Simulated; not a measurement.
## HfTe2W2: competing structures

Theory: DFT PBE, scalar-relativistic, plane waves, PAW. Settings: cutoff 420 eV, Γ-centred meshes spaced at most about 0.3 Å⁻¹, and about 0.25 Å⁻¹ or finer for metals (2π included), Gaussian smearing. No spin polarisation.

Energies over the elements count from the elements' standard structures at the same level, with no fitted energy shifts.

All energies are static (0 K, no zero-point motion). Larger cells and other orderings weren't all tried, so the list isn't exhaustive. No dispersion correction is applied, so the spacing and binding between layers, chains or molecules are poorly described (P-3m1 at 25.0 Å³/atom, P-3m1 at 27.1 Å³/atom), and this can change margins and order among such cells. These runs have no spin–orbit coupling, which can matter for Hf, Te and W. The reference form of Te is held partly by dispersion forces, which this level lacks.

Invented guesses were relaxed alike, and ends that match in structure were merged. ΔE counts from the first row. Coordination counts Te atoms around Hf and W (those within 1.25 times the shortest such distance or 1.15 times the sum of covalent radii; the shortest distance is added where it is long for a bond). The ends were matched against large subsets of the Crystallography Open Database and the Materials Project, so a missing match doesn't prove that a structure is unreported.

```
#            reached from  type and space group  atoms  Å³/atom           coordination  ΔE (meV/atom)  gap on mesh (eV)  in databases
1             random cell       P-3m1 (No. 164)      5     25.0   Hf 2 from 4.2 Å, W 3              0              0.00      no match
2   SrAl2Ge2 type (P-3m1)       P-3m1 (No. 164)      5     27.1              Hf 6, W 4            229              0.00      no match
3  EuSi2Au2 type (I4/mmm)      I4/mmm (No. 139)      5     22.6              Hf 8, W 4            470              0.00      no match
4  CeMg2Si2 type (P4/mmm)      P4/mmm (No. 123)      5     22.8              Hf 8, W 4            569              0.00      no match
5             random cell         P4mm (No. 99)      5     23.8              Hf 4, W 1            625              0.00      no match
6             random cell      P6/mmm (No. 191)      5     32.9  Hf 12 from 4.7 Å, W 6           1842              0.00      no match
```

The lowest: Space group P-3m1 (No. 164), trigonal, a = 3.280 Å, c = 13.439 Å. Around Hf lie 6 W at 2.97 Å and 6 Hf at 3.28 Å; Te is surrounded by 3 W at 2.73 Å and 6 Te at 3.28 Å; W is surrounded by 3 Te at 2.73 Å, 3 Hf at 2.97 Å and 6 W at 3.28 Å. Its energy over the elements is +0.27 eV/atom. It can't be a ground state, since the elements alone are lower. An observed structure of this formula, if there is one, may be missing.

```
Hf Te W
1.0
     3.28044    0.00000    0.00000
    -1.64022    2.84095    0.00000
     0.00000    0.00000   13.43916
Hf Te W
1 2 2
Direct
  0.00000 0.00000 0.50000
  0.00000 0.00000 0.81619
  0.00000 0.00000 0.18381
  0.33333 0.66667 0.32970
  0.66667 0.33333 0.67030
```

The second: Space group P-3m1 (No. 164), trigonal, a = 4.579 Å, c = 7.470 Å. Hf has 6 W at 2.74 Å and 6 Te at 3.34 Å; Te has 1 W at 2.74 Å, 3 W at 2.96 Å and 3 Hf at 3.34 Å; W has 3 Hf at 2.74 Å, 1 Te at 2.74 Å, 3 Te at 2.96 Å and 3 W at 2.99 Å. Counting Te atoms around Hf and W, the first has Hf 2 from 4.2 Å, W 3 and the second has Hf 6, W 4. Cells relaxed within their symmetry can be saddle points. Some structure types and database cells were kept out of the candidates from the start, so a known form may be missing.
